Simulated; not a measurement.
The elements of this relaxed trial crystal are hidden behind letters.

```
lattice vectors (Å)
   4.3808    0.0000    0.0000
  -2.1904    3.7939    0.0000
   0.0000    0.0000   21.6618
fractional positions
X 0.6667 0.3333 0.1666
Z 0.6667 0.3333 0.5002
Z 0.6667 0.3333 0.8335
Z 0.3333 0.6667 0.0001
Z 0.3333 0.6667 0.3338
Z 0.3333 0.6667 0.6668
Q 0.6667 0.3333 0.2916
Q 0.6667 0.3333 0.6249
Q 0.6667 0.3333 0.9581
Q 0.3333 0.6667 0.1247
Q 0.3333 0.6667 0.4583
Q 0.3333 0.6667 0.7915
```

Method: DFT PBE, scalar-relativistic, plane waves, PAW. Settings of the last relaxation (12-atom cell): 420 eV, 12×12×2 k points, Gaussian smearing of 0.10 eV, no spin polarisation.

* Space group: P3m1 (No. 156)
* Conventional cell: a = 4.381 Å, c = 21.662 Å
* Volume per atom: 30.00 Å³
* Density: 5.10 g/cm³
* Formation energy: −0.15 eV/atom
* Gap on the 12×12×2 mesh of the 12-atom cell: 0 eV (the bands meet within 0.015 eV)

Energies are uncorrected and count from the elements' standard states at the same level.

Question: X is a p-block element of period 3, Z is a p-block element of period 4 and Q is a p-block element of period 5. Which elements are they?

Answer: X = Al, Z = Ga, Q = Sb, so the formula is AlGa5Sb6. Density times volume gives a mean mass of 5.10 × 30.00/1.6605 = 92.1 u per atom, and this set has 92.2 u. Al has 4 Sb at 2.69–2.71 Å; Ga on its first site is surrounded by 4 Sb at 2.69–2.70 Å; Sb on its first site has 3 Ga at 2.69 Å and 1 Al at 2.71 Å; 9 more sites not described. Other sets within the hints have nearly the same mass, so mass alone doesn't settle it; this one was computed.

Spin–orbit coupling, which can matter for Sb, is left out. The zero gap may come from the functional, which often closes small gaps. Symmetry constrained the relaxation, so the result can be a saddle point.

Wall-clock times with 12 atoms in the input, where recorded: PBE single point, 21 s; PBE cell relaxation (2 runs), 2.8 to 13 min each. They ran on one thread of Arm Neoverse V2. Launch command: `dft run input.yaml --threads 1 --pin off --max-ram 2560MiB --backend cpu --events-out ev --progress --plain --runs-dir out`. This isn't a like-for-like benchmark. The hosts were shared, and the program was a development build.
